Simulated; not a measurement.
B started on a Zn site and Zn started on a Sn site, 9.75 Å apart on the ideal sites in chalcopyrite ZnSnP2, 64 atoms, charge 0

All numbers come from an electronic-structure code (PAW, plane waves, no spin–orbit coupling) at the single k point (¼, ¼, ¼) without its symmetry partners. The atoms were relaxed with PBEsol in a fixed cell; other functionals are single points on those atoms unless said otherwise. The valence top and gap of the host come from its small cell on a dense mesh, with the band extrema sought between the mesh points, lined up by the mean potential, PBEsol gap 0.80 eV, r²SCAN gap 1.29 eV.

Cell: a = 11.244 Å, b = 11.244 Å, c = 11.281 Å, α = 90.00°, β = 90.00°, γ = 90.00°.

Nearest atoms after relaxation, from the placed atom (for vacancies from the middle of the vacant sites): P at 2.06 Å, P at 2.06 Å, P at 2.07 Å, P at 2.08 Å.

Chemical potentials μ are those of reference phases of the elements at zero temperature by the same functional (the usual solids, diamond for C, grey Sn, and the molecules H2, N2, O2, F2, Cl2, Br2 and S8).

```tsv
functional	E(defect) − E(host) − Σ nμ + q·E_VBM (eV)	monopole (eV)	alignment (eV)	formation energy at E_F = VBM (eV)	moment (μB)	wall time, shared host
PBEsol	1.93	0.00	0.00	1.93	0.9	17 s on NVIDIA H100 (relaxation)
r²SCAN	2.05	0.00	0.00	2.05	1.0	22 s on NVIDIA H100
```

r²SCAN one-electron levels near the gap (the ten most localised at most), from the host's valence top:

```tsv
level (eV)	spin	filling	atoms sharing it	element of the atom with most weight
-0.22	up	1.00	42.0	spread
-0.21	up	1.00	38.1	spread
-0.20	down	0.99	36.4	spread
-0.11	down	0.01	31.8	spread
1.19	up	0.00	36.1	spread
1.20	down	0.00	35.9	spread
1.40	up	0.00	29.8	spread
1.41	down	0.00	30.1	spread
1.53	up	0.00	29.6	spread
1.54	down	0.00	29.8	spread
```

The charge may sit partly in a band of the host, at the cell's one k point and not at the band edge; then the formation energy is too high and the charge correction doesn't apply as it stands.

All elements are taken at their own reference at once; growth conditions shift these energies, within the limits that competing phases set.

One k point and a cell of this size can leave errors of several tenths of an eV in such numbers.
